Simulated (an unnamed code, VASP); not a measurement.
# CuO in VASP and in the unnamed code

```xyz
4
Lattice="4.1500 0.0000 0.0000 0.0000 4.1500 0.0000 0.0000 0.0000 30.0000" Properties=species:S:1:pos:R:3 pbc="T T T"
Cu    0.0000    0.0000   15.0000
Cu    2.0750    2.0750   15.0000
O     0.0000    2.0750   14.9973
O     2.0750    0.0000   15.0027
```

Change from the starting cell: biaxial strain +0.070, atoms relaxed.

Alike in both runs: functional PBE; dispersion D3(BJ); k mesh 12 × 12 × 1; occupations gaussian, width 0.1 eV; no spin polarisation.

The unnamed code relaxed the structure, and its values are those at the end. VASP's run is a single point on that final structure, the one shown.

|  | VASP | unnamed code |
| --- | --- | --- |
| version | VASP 6.6.1 | unnamed code |
| potentials or method | VASP PAW PBE potentials, release 64 (Cu, O) | scalar-relativistic, plane waves, PAW |
| plane-wave cutoff (eV) | 520 | 420 |
| valence electrons in the cell | 34 | 50 |

```tsv
	VASP	unnamed code	unnamed code less VASP
gap on the k mesh at the Fermi level (eV)	none	none	-
work function, face that differs most (eV)	5.72	5.71	-0.010
```

A gap of «none» marks a metal or a gap that the smearing closes. With one functional, cell and mesh, what is left measures potentials, basis and numerics. The two sets of potentials don't hold the same shells in valence. The unnamed code warned: «stress_scf_threshold_loose».

Caveats: the run has no spin polarisation; semilocal functionals often make such compounds metallic where correlation or magnetic order opens a gap, which also shifts bond lengths.
